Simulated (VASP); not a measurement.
Here is a VASP 6.6.1 calculation.

INCAR

```
SYSTEM = ZnS
ALGO     = Normal         ! electronic algorithm
EDIFF    = 1E-7           ! SCF threshold, eV
ENCUT    = 520            ! plane-wave cutoff, eV
GGA      = PS             ! functional
ISIF     = 2              ! what is computed and relaxed
ISMEAR   = 0              ! smearing method
LASPH    = .True.         ! aspherical terms in the spheres
LCHARG   = .True.         ! write CHGCAR
LELF     = .True.         ! ELF
LREAL    = .False.        ! projectors in reciprocal space
LVHAR    = .True.       
LWAVE    = .False.        ! write WAVECAR
NBANDS   = 66             ! bands
NELM     = 80             ! most SCF steps
PREC     = Accurate       ! precision mode
SIGMA    = 0.05           ! smearing width, eV
```

File KPOINTS:

```
k-points
0
Gamma
  9 9 2
  0 0 0
```

Contents of POSCAR:

```
ZnS
1.0
    3.7852258349      0.0000000000      0.0000000000
   -1.8926129174      3.2781017321      0.0000000000
    0.0000000000      0.0000000000     18.5748434008
Zn S
6 6
Direct
    0.0000000000      0.0000000000      0.0000277175
    0.0000000000      0.0000000000      0.5000277175
    0.3333333333      0.6666666667      0.1668215992
    0.6666666667      0.3333333333      0.6668215992
    0.6666666667      0.3333333333      0.3332753580
    0.3333333333      0.6666666667      0.8332753580
    0.0000000000      0.0000000000      0.1251125986
    0.0000000000      0.0000000000      0.6251125986
    0.3333333333      0.6666666667      0.2916367831
    0.6666666667      0.3333333333      0.7916367831
    0.6666666667      0.3333333333      0.4581259436
    0.3333333333      0.6666666667      0.9581259436
```

Potentials or basis: VASP PAW PBE potentials, release 64 (Zn, S).

The run is started by

```bash
$ cat potpaw_PBE.64/Zn/POTCAR potpaw_PBE.64/S/POTCAR > POTCAR
$ mpirun -np 1 vasp_std > vasp.out
```

Predict the band gap on the k mesh.

2.12 eV.

Predict the pressure.

0.3 GPa.

Estimate the largest force.

0.004 eV/Å.

Forces in eV/Å, atoms in the order of the input:
```
Zn   0.000  0.000  0.000
Zn   0.000  0.000  0.000
Zn   0.000  0.000  0.004
Zn   0.000  0.000  0.004
Zn   0.000  0.000 -0.001
Zn   0.000  0.000 -0.001
S    0.000  0.000 -0.001
S    0.000  0.000 -0.001
S    0.000  0.000 -0.001
S    0.000  0.000 -0.001
S    0.000  0.000 -0.001
S    0.000  0.000 -0.001
```

Caveat: the PAW data sets were made with another functional, which shifts forces and pressure a little.

**Measured values to compare with.**

From a printed reference work, monograph, for a bulk crystal of ZnS at 4 K: band gap 3.911 eV (direct).

A measured gap of ZnS is 3.911 eV (direct; 4 K; a printed reference work, monograph); the calculated 2.12 eV misses it by -1.79 eV. The value is that of PBEsol on a finite k mesh, which can miss the band edges, without temperature or zero-point motion. Semilocal functionals fall short of measured gaps as a rule.

The PBEsol single point behind this (12 atoms in its input) needed 5.4 min of wall time on one MPI rank of Intel Xeon Platinum 8488C (Sapphire Rapids). The host was shared, so the time is rough.
